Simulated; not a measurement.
# YPt3 (AuCu3-type structure)

The computed numbers are results of PBE, scalar-relativistic (no spin polarisation) in a plane-wave PAW code at 420 eV, Γ-centred 8×8×8 mesh, 0.05 eV Gaussian smearing. The datasets are the program's generated set soft_2.

```xyz
4
Lattice="4.1238 0.0000 0.0000 0.0000 4.1238 0.0000 0.0000 0.0000 4.1238" Properties=species:S:1:pos:R:3 pbc="T T T"
Y     0.0000    0.0000    0.0000
Pt    0.0000    2.0619    2.0619
Pt    2.0619    2.0619    0.0000
Pt    2.0619    0.0000    2.0619
```

The start was a prototype's sites filled with these elements; the Crystallography Open Database holds the compound in this structure.

Path: Γ–X–M–Γ–R–X | R–M, with Γ = (0.000, 0.000, 0.000), X = (0.000, 0.500, 0.000), M = (0.500, 0.500, 0.000), R = (0.500, 0.500, 0.500) in reciprocal vectors of the calculation's cell.

Question: Is it a metal or an insulator, and if it has a gap, where are the band edges on this path?

Answer: A metal: bands cross the Fermi level.

Levels between -6 and 6 eV from the Fermi level at the path's named points:
| point | below E_F (eV) | above E_F (eV) |
| --- | --- | --- |
| Γ | -5.47 -5.47 -5.27 -5.02 -5.02 -5.02 -2.48 -2.48 -2.48 -0.97 -0.97 -0.12 | 0.33 0.33 0.33 2.80 2.80 2.80 3.86 3.86 |
| X | -5.92 -5.08 -4.38 -4.35 -3.97 -3.40 -3.40 -3.35 -3.10 -3.10 -2.37 -2.02 -1.81 -1.74 -1.74 -0.77 | 0.33 2.23 2.23 3.35 4.26 5.66 |
| M | -4.54 -4.54 -4.23 -3.81 -3.48 -3.23 -3.23 -3.19 -3.09 -3.09 -2.88 -2.19 -2.06 -2.06 -1.59 -1.42 -0.96 | 1.70 1.70 3.17 3.17 4.45 |
| R | -5.82 -5.82 -5.82 -4.87 -3.21 -3.21 -3.21 -2.47 -2.47 -2.47 -2.01 -2.01 -0.12 -0.05 -0.05 -0.05 | 1.27 1.27 1.27 2.56 2.56 2.56 5.89 5.89 |

With 65 valence electrons in the calculation's cell and no magnetic order, the bands, two electrons each, can't all be full or empty: band theory demands a metal. (Only strong correlation, outside this picture, could make a Mott insulator of it.)

Scalar-relativistic only: spin–orbit splittings of the heavy atoms' levels are missing. The relaxed cell is 4 % larger in volume than the cell of this structure in the Crystallography Open Database (16.84 Å³/atom, 1973).

The PBE single point behind this (4 atoms in its input) took 26 s of wall time on 2 threads of Intel Xeon at 2.7 GHz, with a peak memory of 0.5 GiB. The command was `dft run input.yaml --threads 2 --pin off --max-ram 2662MiB --backend cpu --events-out ev --progress --plain --runs-dir out`. The host was shared with other jobs. The program was a development build.
